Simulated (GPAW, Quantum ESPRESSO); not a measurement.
# Ga K-edge XANES of GaN (P6_3mc)

Do two independent programs agree on the Ga K edge of GaN (P6_3mc)? The same cell and functional are run with XSpectra and with GPAW.

Method: core-hole supercells, plane-wave PAW LDA (first program; GPAW 26.7.0 follows as the second), in Quantum ESPRESSO 7.5.

The database entry behind the starting cell differs from later determinations by our own check (about 0.3 % short, ideal inner coordinate), so it need not match the best structure at ambient conditions.

### Step 1. The starting structure

It takes space group P6_3mc (No. 186, hexagonal). The conventional cell has a = 3.180 Å, b = 3.180 Å, c = 5.166 Å, α = 90.00°, β = 90.00°, γ = 120.00°. Nearest to Ga lie 4 N at 1.94 to 1.95 Å. Nearest to N lie 4 Ga at 1.94 to 1.95 Å. Farther neighbours and most contacts between anions are not listed.

### Step 2. Ground state of the crystal (Quantum ESPRESSO)

The ground state comes first: it tells whether the system has a gap, which decides how the excited electron is treated.

The PAW data sets are made with ld1.x, with reconstruction data.

File scf.in:

```
&control
   calculation='scf', prefix='x', pseudo_dir='../pp', outdir='tmp', tprnfor=.true.
/
&system
   ibrav=0, nat=4, ntyp=3, nbnd=22
   ecutwfc=62, ecutrho=370
   occupations='smearing', smearing='mv', degauss=0.015
/
&electrons
   conv_thr=4.0e-08, electron_maxstep=120
   mixing_beta=0.5
/
ATOMIC_SPECIES
Ga3 1.0 Ga.lda-dnl-kjpaw.UPF
Ga 1.0 Ga.lda-dnl-kjpaw.UPF
N 1.0 N.lda-n-kjpaw.UPF
CELL_PARAMETERS angstrom
  3.18000000 0.00000000 0.00000000
  -1.59000000 2.75396078 0.00000000
  0.00000000 0.00000000 5.16600000
ATOMIC_POSITIONS crystal
Ga3  0.66666667 0.33333333 0.50000000
Ga   0.33333333 0.66666667 0.00000000
N    0.66666667 0.33333333 0.87500000
N    0.33333333 0.66666667 0.37500000
K_POINTS automatic
10 10 5 0 0 0
```

On the command line:

```sh
$ OMP_NUM_THREADS=1 mpirun --oversubscribe --bind-to none -np 4 pw.x -nk 4 -in scf.in > scf.out
```

Output:

```text
     [... banner and references ...]
using ibrav=0 with symmetry is DISCOURAGED, use correct ibrav instead

     G-vector sticks info
     --------------------

     Using Slab Decomposition

     bravais-lattice index     =            0
     lattice parameter (alat)  =       6.0093  a.u.
     unit-cell volume          =     305.3064 (a.u.)^3
     number of atoms/cell      =            4
     number of atomic types    =            3
     number of electrons       =        36.00
     number of Kohn-Sham states=           22
     kinetic-energy cutoff     =      62.0000  Ry
     charge density cutoff     =     370.0000  Ry
     scf convergence threshold =      4.0E-08
     mixing beta               =       0.5000
     number of iterations used =            8  plain     mixing
     Exchange-correlation= SLA  PZ   NOGX NOGC
                           (   1   1   0   0   0   0   0)

     celldm(1)=   6.009329  celldm(2)=   0.000000  celldm(3)=   0.000000
     celldm(4)=   0.000000  celldm(5)=   0.000000  celldm(6)=   0.000000

     crystal axes: (cart. coord. in units of alat)
               a(1) = (   1.000000   0.000000   0.000000 )
               a(2) = (  -0.500000   0.866025   0.000000 )
               a(3) = (   0.000000   0.000000   1.624528 )

     reciprocal axes: (cart. coord. in units 2 pi/alat)
               b(1) = (  1.000000  0.577350 -0.000000 )
               b(2) = (  0.000000  1.154701  0.000000 )
               b(3) = (  0.000000 -0.000000  0.615563 )

     PseudoPot. #1 for Ga:     Pseudo is Projector augmented-wave + core cor, Zval = 13.0

     PseudoPot. #2 for Ga:     Pseudo is Projector augmented-wave + core cor, Zval = 13.0

     ../pp/N.lda-n-kjpaw.UPF
     Pseudo is Projector augmented-wave + core cor, Zval =  5.0
     Shape of augmentation charge: PSQ
     Using radial grid of 1085 points,  4 beta functions with:
                l(1) =   0
                l(2) =   0
                l(3) =   1
                l(4) =   1
     Q(r) pseudized with 0 coefficients

     atomic species   valence    mass     pseudopotential
     Ga3              13.00     1.00000     Ga( 1.00)
     Ga               13.00     1.00000     Ga( 1.00)
     N                 5.00     1.00000     N ( 1.00)

      6 Sym. Ops. (no inversion) found

   Cartesian axes

     site n.     atom                  positions (alat units)
         1        Ga3    tau(   1) = (   0.5000000   0.2886751   0.8122642  )
         2        Ga     tau(   2) = (  -0.0000000   0.5773503   0.0000000  )
         3        N      tau(   3) = (   0.5000000   0.2886751   1.4214623  )
         4        N      tau(   4) = (  -0.0000000   0.5773503   0.6091981  )

     number of k points=    58  Marzari-Vanderbilt smearing, width (Ry)=  0.0150
                       cart. coord. in units 2pi/alat
        k(    1) = (   0.0000000   0.0000000   0.0000000), wk =   0.0040000
        k(    2) = (   0.0000000   0.0000000   0.1231127), wk =   0.0080000
        k(    3) = (   0.0000000   0.0000000   0.2462253), wk =   0.0080000
        k(    4) = (   0.0000000   0.1154701   0.0000000), wk =   0.0240000
        k(    5) = (   0.0000000   0.1154701   0.1231127), wk =   0.0240000
[...]
k(   56) = (  -0.1000000  -0.5196152   0.2462253), wk =   0.0480000
        k(   57) = (  -0.2000000  -0.4618802   0.1231127), wk =   0.0480000
        k(   58) = (  -0.2000000  -0.4618802   0.2462253), wk =   0.0480000

     Dense  grid:    36731 G-vectors     FFT dimensions: (  40,  40,  60)

     Smooth grid:    20149 G-vectors     FFT dimensions: (  32,  32,  50)

     Initial potential from superposition of free atoms

     starting charge      35.9955, renormalised to      36.0000
     Starting wfcs are   26 randomized atomic wfcs
     Checking if some PAW data can be deallocated...

     per-process dynamical memory:    59.8 Mb

     Self-consistent Calculation

[...]
estimated scf accuracy    <       0.00000016 Ry

     iteration # 10     ecut=    62.00 Ry     beta= 0.50
     Davidson diagonalization with overlap
     ethr =  4.49E-10,  avg # of iterations =  2.0

     End of self-consistent calculation

          k = 0.0000 0.0000 0.0000 (  2539 PWs)   bands (ev):

    -6.4189  -5.5136  -4.0448  -4.0228  -4.0228  -3.9592  -3.9592  -3.7692
    -3.7692  -3.6658  -3.6658  -2.2834   2.2995   8.4639   8.4639   9.4774
     9.5407   9.5407  11.5217  13.7331  18.6512  19.2803

          k = 0.0000 0.0000 0.1231 (  2497 PWs)   bands (ev):

    -6.2989  -5.5523  -4.0207  -4.0207  -4.0107  -3.9689  -3.9689  -3.7555
    -3.7555  -3.6723  -3.6723  -2.7117   3.0487   8.4142   8.5618   8.5618
     9.4331   9.4331  12.3826  13.8141  18.3844  19.3341

          k = 0.0000 0.0000 0.2462 (  2508 PWs)   bands (ev):

    -6.0018  -5.7062  -4.0107  -4.0107  -3.9907  -3.9907  -3.8496  -3.7243
[...]
9.1558   9.1558  13.4621  13.8957  17.9390  18.1690

          k = 0.0000 0.1155 0.0000 (  2537 PWs)   bands (ev):

[...]
9.3751   9.4516  12.2653  14.3330  18.3137  18.6830

          k = 0.0000 0.1155 0.1231 (  2526 PWs)   bands (ev):

[...]
9.1548   9.3286  12.8583  14.4014  18.0242  18.5730

[...]
k = 0.0000-0.5774 0.0000 (  2518 PWs)   bands (ev):

[...]
k = 0.0000-0.5774 0.1231 (  2510 PWs)   bands (ev):

[...]
k = 0.0000-0.5774 0.2462 (  2496 PWs)   bands (ev):

[...]
k = 0.3000 0.5196 0.0000 (  2496 PWs)   bands (ev):

[...]
k = 0.3000 0.5196 0.1231 (  2510 PWs)   bands (ev):

[...]
k = 0.3000 0.5196 0.2462 (  2518 PWs)   bands (ev):

[...]
k = 0.0000-0.1155 0.1231 (  2526 PWs)   bands (ev):

[...]
k = 0.0000-0.1155 0.2462 (  2520 PWs)   bands (ev):

[...]
k = 0.0000-0.3464 0.2462 (  2527 PWs)   bands (ev):

[...]
k = 0.0000-0.4619 0.1231 (  2516 PWs)   bands (ev):

[...]
k = 0.0000-0.4619 0.2462 (  2511 PWs)   bands (ev):

[...]
k =-0.1000-0.2887 0.1231 (  2523 PWs)   bands (ev):

[...]
k =-0.1000-0.2887 0.2462 (  2529 PWs)   bands (ev):

[...]
k =-0.1000-0.4041 0.1231 (  2511 PWs)   bands (ev):

[...]
k =-0.1000-0.4041 0.2462 (  2518 PWs)   bands (ev):

[...]
k =-0.1000-0.5196 0.1231 (  2509 PWs)   bands (ev):

[...]
k =-0.1000-0.5196 0.2462 (  2511 PWs)   bands (ev):

[...]
7.3828   8.0440  14.0371  14.7340  17.1139  17.6033

          k =-0.2000-0.4619 0.1231 (  2509 PWs)   bands (ev):

[...]
-3.6969  -3.6898  -2.5574  -1.6920   3.3200   4.1614   5.4826   6.1234
     7.2437   7.8968  15.0858  15.9601  16.7922  17.5861

          k =-0.2000-0.4619 0.2462 (  2509 PWs)   bands (ev):

    -5.4123  -5.3698  -3.9420  -3.9272  -3.8970  -3.8454  -3.7818  -3.7670
    -3.6968  -3.6847  -2.3429  -2.0128   3.2641   3.6212   5.8879   6.5486
     7.3595   8.1077  14.9569  15.4893  17.2041  17.7083

     the Fermi energy is    10.6531 ev

!    total energy              =    -599.78641384 Ry
     total all-electron energy =     -7982.737354 Ry
     estimated scf accuracy    <          2.1E-10 Ry
     smearing contrib. (-TS)   =       0.00000000 Ry
     internal energy E=F+TS    =    -599.78641384 Ry

     The total energy is F=E-TS. E is the sum of the following terms:
     one-electron contribution =    -179.98910829 Ry
     hartree contribution      =     127.36766940 Ry
     xc contribution           =     -97.36204570 Ry
     ewald contribution        =    -234.00694848 Ry
     one-center paw contrib.   =    -215.79598077 Ry

     convergence has been achieved in  10 iterations

     Forces acting on atoms (cartesian axes, Ry/au):

     atom    1 type  1   force =     0.00000000    0.00000000   -0.00493119
     atom    2 type  2   force =     0.00000000   -0.00000000   -0.00493019
     atom    3 type  3   force =     0.00000000   -0.00000000    0.00492938
     atom    4 type  3   force =     0.00000000    0.00000000    0.00493199

     Total force =     0.009861     Total SCF correction =     0.000005

     XML data file, charge density, pseudopotentials, collected wavefunctions

=------------------------------------------------------------------------------=
   JOB DONE.
=------------------------------------------------------------------------------=
```

It took 14 s on 4 MPI ranks of Arm Neoverse V1, shared host; peak memory 0.11 GiB.

Absorbing atoms carry a label of their own (element plus a letter or digit), as the spectrum program needs them as separate species.

The mesh shows a gap of 1.98 eV, so the hole is first treated in a charged cell, without the excited electron.

### Step 3. Spectrum without a core hole, Ga atom 1 (Quantum ESPRESSO)

This cheap baseline ignores the attraction of the hole: it shows the absorber's empty states as they are in the ground state.

The absorber has 1 N at 1.94 Å and 3 N at 1.95 Å (tetrahedral, site symmetry 3m).

File xspectra.in:

```
&input_xspectra
   calculation='xanes_dipole', edge='K'
   prefix='x', outdir='tmp', xiabs=1, xe0=10.5312
   xonly_plot=.false., x_save_file='xanes.sav'
   xniter=3000, xcheck_conv=20, xerror=0.005
   xcoordcrys=.false., xepsilon(1)=1, xepsilon(2)=0, xepsilon(3)=0
/
&plot
   xnepoint=413, xemin=-10, xemax=45, terminator=.true., cut_occ_states=.true.
   xgamma=0.4
/
&pseudos
   filecore='../Ga.wfc'
/
&cut_occ
   cut_desmooth=0.1, cut_stepl=0.05, cut_stepu=0.05, cut_ierror=1e-5
/
7 7 4 0 0 0
```

On the command line:

```sh
$ OMP_NUM_THREADS=1 mpirun --oversubscribe --bind-to none -np 4 xspectra.x -nk 4 -in xspectra.in > xspectra.out
```

Output:

```text
     [... banner and references ...]
Reading input_file

     calculation: xanes_dipole

     xepsilon  [cartesian coordinates]:   1.000000   0.000000   0.000000

     xonly_plot: FALSE
        => complete calculation: Lanczos + spectrum plot

     filecore (core-wavefunction file): ../Ga.wfc

     main plot parameters:
        cut_occ_states: TRUE
        gamma_mode:  constant
        -> using xgamma [eV]:  0.40
        xemin [eV]: -10.00
        xemax [eV]:  45.00
        xnepoint:  413
        xe0 [eV]:  10.531200 (energy zero read in input file)

[...]
x_save_file name:
     ->  xanes.sav
     x_save_file version:  2

     ... End STEP 1 ...

     ... Begin STEP 2 ...

     The spectrum is calculated using the following parameters:
        xe0 [eV]:   10.5312
        the occupied states are elimintate from the spectrum
        xemin [eV]: -10.00
        xemax [eV]:  45.00
        xnepoint:  413
        constant broadening parameter [eV]:    0.400
        Core level energy [eV]: -0.1037E+05
         (from electron binding energy of neutral atoms in X-ray data booklet)

     Cross-section successfully written in xanes.dat

     ... End STEP 2 ...

                                END JOB XSpectra
```

The job ended after 49 s (4 MPI ranks; peak memory 0.09 GiB; 3.3 min of CPU time).

The core hole lives too briefly for so narrow a line (tabulated full width 1.8 eV). The run keeps xgamma small, and the tables are broadened afterwards: Lorentzian half width 0.91 eV up to 4 eV, rising linearly to 1.75 eV at 25 eV (not a setting of the program: the run's 0.4 eV curve was folded afterwards with a further Lorentzian).

The Ga K spectrum, Ga atom 1, no core hole (energy from the lowest empty level; intensity scaled to a mean of 1 over the first 20 eV; folded afterwards to Lorentzian half width 0.91 eV up to 4 eV, rising linearly to 1.75 eV at 25 eV; the points at xe0, where the cut of filled states can leave a spike, are interpolated; polarised curves are means over the symmetry-equivalent atoms):

| E (eV) | isotropic | ε ⊥ c | ε ∥ c |
| --- | --- | --- | --- |
| -2.00 | 0.07 | 0.07 | 0.07 |
| -1.25 | 0.09 | 0.09 | 0.09 |
| -0.50 | 0.10 | 0.10 | 0.10 |
| 0.25 | 0.13 | 0.13 | 0.13 |
| 1.00 | 0.18 | 0.18 | 0.17 |
| 1.75 | 0.27 | 0.28 | 0.26 |
| 2.50 | 0.42 | 0.43 | 0.40 |
| 3.25 | 0.56 | 0.57 | 0.53 |
| 4.00 | 0.61 | 0.62 | 0.59 |
| 4.75 | 0.65 | 0.63 | 0.70 |
| 5.50 | 0.79 | 0.72 | 0.93 |
| 6.25 | 0.92 | 0.83 | 1.10 |
| 7.00 | 1.13 | 1.04 | 1.32 |
| 7.75 | 1.46 | 1.42 | 1.53 |
| 8.50 | 1.62 | 1.73 | 1.38 |
| 9.25 | 1.59 | 1.80 | 1.18 |
| 10.00 | 1.54 | 1.73 | 1.14 |
| 10.75 | 1.51 | 1.61 | 1.33 |
| 11.50 | 1.45 | 1.45 | 1.45 |
| 12.25 | 1.26 | 1.24 | 1.31 |
| 13.00 | 1.10 | 1.07 | 1.14 |
| 13.75 | 0.99 | 0.96 | 1.04 |
| 14.50 | 0.92 | 0.87 | 1.01 |
| 15.25 | 0.91 | 0.85 | 1.03 |
| 16.00 | 0.96 | 0.89 | 1.11 |
| 16.75 | 1.04 | 0.95 | 1.23 |
| 17.50 | 1.11 | 1.01 | 1.32 |
| 18.25 | 1.19 | 1.09 | 1.39 |
| 19.00 | 1.27 | 1.19 | 1.42 |
| 19.75 | 1.29 | 1.26 | 1.35 |
| 20.50 | 1.26 | 1.28 | 1.23 |
| 21.25 | 1.26 | 1.32 | 1.15 |
| 22.00 | 1.28 | 1.37 | 1.10 |
| 22.75 | 1.23 | 1.33 | 1.05 |
| 23.50 | 1.14 | 1.21 | 0.99 |
| 24.25 | 1.06 | 1.11 | 0.96 |
| 25.00 | 1.02 | 1.04 | 0.98 |
| 25.75 | 1.02 | 1.01 | 1.03 |
| 26.50 | 1.01 | 0.98 | 1.07 |
| 27.25 | 0.98 | 0.95 | 1.03 |
| 28.00 | 0.94 | 0.92 | 0.97 |
| 28.75 | 0.91 | 0.91 | 0.91 |
| 29.50 | 0.89 | 0.90 | 0.87 |
| 30.25 | 0.88 | 0.90 | 0.85 |
| 31.00 | 0.89 | 0.91 | 0.86 |
| 31.75 | 0.89 | 0.91 | 0.85 |

Main maxima below 30 eV (height): 8.8 eV (1.62) and 19.6 eV (1.29). A K edge sees empty p states on the absorber.

### Step 4. Reference energy of the supercell (Quantum ESPRESSO)

The photon energy needs a difference of total energies, so the cell and mesh of the coming hole run are first run without a hole.

File scf.in:

```
&control
   calculation='scf', prefix='x', pseudo_dir='../pp', outdir='tmp', tprnfor=.true.
/
&system
   ibrav=0, nat=12, ntyp=2, nbnd=58
   ecutwfc=62, ecutrho=370
   occupations='fixed'
/
&electrons
   conv_thr=1.2e-07, electron_maxstep=120
   mixing_beta=0.5
/
ATOMIC_SPECIES
Ga 1.0 Ga.lda-dnl-kjpaw.UPF
N 1.0 N.lda-n-kjpaw.UPF
CELL_PARAMETERS angstrom
  0.00000000 -5.50792157 0.00000000
  4.77000000 -2.75396078 0.00000000
  -1.59000000 2.75396078 5.16600000
ATOMIC_POSITIONS crystal
Ga   0.83333333 0.50000000 0.50000000
Ga   0.16666667 0.83333333 0.50000000
Ga   0.50000000 0.16666667 0.50000000
Ga   0.66666667 0.00000000 0.00000000
Ga   0.00000000 0.33333333 0.00000000
Ga   0.33333333 0.66666667 0.00000000
N    0.95833333 0.62500000 0.87500000
N    0.29166667 0.95833333 0.87500000
N    0.62500000 0.29166667 0.87500000
N    0.79166667 0.12500000 0.37500000
N    0.12500000 0.45833333 0.37500000
N    0.45833333 0.79166667 0.37500000
K_POINTS automatic
4 4 4 0 0 0
```

On the command line:

```sh
$ OMP_NUM_THREADS=1 mpirun --oversubscribe --bind-to none -np 4 pw.x -nk 4 -in scf.in > scf.out
```

Output:

```text
     [... banner and references ...]
[banner, memory and clock lines left out]
Found identity + (  0.3333  0.3333  0.0000) symmetry
     This is a supercell, fractional translations are disabled
     using ibrav=0 with symmetry is DISCOURAGED, use correct ibrav instead

     G-vector sticks info

     bravais-lattice index     =            0
     lattice parameter (alat)  =      10.4085  a.u.
     unit-cell volume          =     915.9191 (a.u.)^3
     number of atoms/cell      =           12
[...]
Forces acting on atoms (cartesian axes, Ry/au):

     atom    1 type  1   force =    -0.00000410   -0.00000546   -0.00496027
     atom    2 type  1   force =     0.00000678   -0.00000083   -0.00496027
     atom    3 type  1   force =    -0.00000267    0.00000628   -0.00496027
[...]
atom   11 type  2   force =    -0.00000002   -0.00000046    0.00494686
     atom   12 type  2   force =    -0.00000038    0.00000025    0.00494686

     Total force =     0.017137     Total SCF correction =     0.000098

     XML data file, charge density, pseudopotentials, collected wavefunctions
[key lines of the parts left out:]
!    total energy              =   -1799.35910167 Ry
convergence has been achieved in   9 iterations
```

Run time: 48 s. Hardware: 4 MPI ranks; peak memory 0.26 GiB; 3.2 min of CPU time.

Reference energy: -325832.022 eV with the cores included.

### Step 5. The atom with a core hole (Quantum ESPRESSO)

The frozen core must hold the hole, so the absorber gets a data set of its own.

File Ga.lda-dnl-kjpaw-1sch.ld1.in:

```
&input
   title='Ga', zed=31., rel=1, iswitch=3, dft='PZ',
   config='1s1 2s2 2p6 3s2 3p6 4s2 4p2 3d10'
/
&inputp
   file_pseudopw='Ga.lda-dnl-kjpaw-1sch.UPF', author='',
   lpaw=.true.,
   pseudotype=3,
   lloc=-1,
   rcloc=1.9,
   which_augfun='PSQ',
   rmatch_augfun_nc=.true.,
   nlcc=.true.,
   new_core_ps=.true.,
   rcore=1.1,
   tm=.true.,
   zval=14,
   lgipaw_reconstruction=.true., use_paw_as_gipaw=.true.
/
6
4S  1  0  2.00  0.00  1.17  2.20  0.0
4S  1  0  0.00  6.10  1.17  2.20  0.0
4P  2  1  2.00  0.00  1.17  2.20  0.0
4P  2  1  0.00  6.30  1.17  2.20  0.0
3D  3  2  10.00  0.00  1.17  1.70  0.0
3D  3  2  0.00  -1.30  1.17  1.70  0.0
```

On the command line:

```sh
$ ld1.x < Ga.lda-dnl-kjpaw-1sch.ld1.in > Ga.lda-dnl-kjpaw-1sch.ld1.out
```

Output:

```text
     [... banner and references ...]
PAW data will be used for GIPAW calculation
     --------------------------- All-electron run ----------------------------

     Ga
     scalar relativistic calculation

     atomic number is 31.00
     dft =PZ   lsd =0 sic =0 latt =0  beta=0.20 tr2=1.0E-14
     Exchange-correlation= PZ
                           (   1   1   0   0   0   0   0)
     mesh =1205 r(mesh) = 101.09016 a.u. xmin = -7.00 dx = 0.01250
     1 Ry =  13.60569312 eV, c = 137.03599908

     n l     nl                  e(Ry)          e(Ha)          e(eV)
     1 0     1S 1( 1.00)      -777.2337      -388.6169    -10574.8037
     2 0     2S 1( 2.00)       -98.5362       -49.2681     -1340.6535
     2 1     2P 1( 6.00)       -87.8098       -43.9049     -1194.7139
[...]
3 2     3D 1(10.00)        -2.2079        -1.1040       -30.0403

     final scf error:  5.5E-15 reached in  30 iterations

     Etot =   -3118.764040 Ry,   -1559.382020 Ha,  -42432.946456 eV

     Ekin =    3161.651239 Ry,    1580.825619 Ha,   43016.456518 eV
     Encl =   -7711.867485 Ry,   -3855.933743 Ha, -104925.302408 eV
     Eh   =    1560.022266 Ry,     780.011133 Ha,   21225.184216 eV
     Exc  =    -128.570060 Ry,     -64.285030 Ha,   -1749.284781 eV

     normalization and overlap integrals

     s(1S/1S) =  1.000000  <r> =   0.0482  <r2> =    0.0031  r(max) =   0.0315
     s(1S/2S) = -0.004798
     s(1S/3S) = -0.001808
     s(1S/4S) = -0.000517
     s(2S/2S) =  1.000000  <r> =   0.2132  <r2> =    0.0536  r(max) =   0.1788
[...]
s(2P/2P) =  1.000000  <r> =   0.1845  <r2> =    0.0417  r(max) =   0.1410
     s(2P/3P) = -0.000877
     s(2P/4P) = -0.000182
     s(3S/3S) =  1.000000  <r> =   0.6331  <r2> =    0.4627  r(max) =   0.5507
[...]
Encl =   -7711.867485 Ry,   -3855.933743 Ha, -104925.302408 eV
     Eh   =    1560.022266 Ry,     780.011133 Ha,   21225.184216 eV
     Exc  =    -128.570060 Ry,     -64.285030 Ha,   -1749.284781 eV

     normalization and overlap integrals

[...]
s(2S/4S) = -0.000301
     s(2P/2P) =  1.000000  <r> =   0.1845  <r2> =    0.0417  r(max) =   0.1410
     s(2P/3P) = -0.000877
     s(2P/4P) = -0.000182
     s(3S/3S) =  1.000000  <r> =   0.6331  <r2> =    0.4627  r(max) =   0.5507
     s(3S/4S) = -0.000178
     s(3P/3P) =  1.000000  <r> =   0.6493  <r2> =    0.4967  r(max) =   0.5439
     s(3P/4P) = -0.000115
     s(4S/4S) =  1.000000  <r> =   2.1327  <r2> =    5.2672  r(max) =   1.7612
     s(4P/4P) =  1.000000  <r> =   2.8738  <r2> =    9.8630  r(max) =   2.2056
     s(3D/3D) =  1.000000  <r> =   0.7343  <r2> =    0.6926  r(max) =   0.4983

     ------------------------ End of All-electron run ------------------------

     ---------------------- Testing the pseudopotential ----------------------

     Ga
     scalar relativistic calculation

     atomic number is 31.00   valence charge is 14.00
     dft = SLA  PZ   NOGX NOGC   lsd =0 sic =0 latt =0  beta=0.20 tr2=1.0E-14
     mesh =1205 r(mesh) = 101.09016 xmin = -7.00 dx = 0.01250

     n l     nl             e AE (Ry)        e PS (Ry)    De AE-PS (Ry)
     1 0     4S   1( 2.00)       -0.85849       -0.85850        0.00000
     2 1     4P   1( 2.00)       -0.30056       -0.30056        0.00000
     3 2     3D   1(10.00)       -2.20792       -2.20792        0.00000

     eps = 9.0E-15  iter =  3

     Etot =   -3118.764040 Ry,   -1559.382020 Ha,  -42432.946456 eV
     Etotps =  -285.386256 Ry,    -142.693128 Ha,   -3882.877822 eV

     Ekin =     316.443829 Ry,     158.221914 Ha,    4305.437627 eV
     Encl =    -644.261157 Ry,    -322.130579 Ha,   -8765.619598 eV
     Ehrt =     171.001131 Ry,      85.500565 Ha,    2326.588905 eV
     Ecxc =    -128.570058 Ry,     -64.285029 Ha,   -1749.284756 eV
     (Ecc =     -13.476066 Ry,      -6.738033 Ha,    -183.351216 eV)

     ---------------------- End of pseudopotential test ----------------------
```

Run time: 0.71 s. Hardware: 1 MPI rank; peak memory 0.16 GiB.

Removing the core electron and adding it to the valence shell costs the free atom 10387.6 eV.

[end of part 1 of 5]

[Banner, clock and machine lines of the logs are left out without a mark of their own.]

[Logs are printed without paths, hosts, clocks, repeated set-up lines and the standing remarks that a program may print on its own settings, such as how far it seeks lower states.]

[Hosts, paths, dates, database ids (printed as entryN), source tags and the programs' standing remarks are cut or masked in the printed files.]

[Lists of maxima count a maximum above −3 eV only where it reaches 4 % of the highest in the window and stands out from its surroundings by 2 % of it (1.5 % where it reaches 55 %); shoulders and weaker maxima are passed over, and of the rest the first, up to two pre-edge ones and the few strongest are named.]
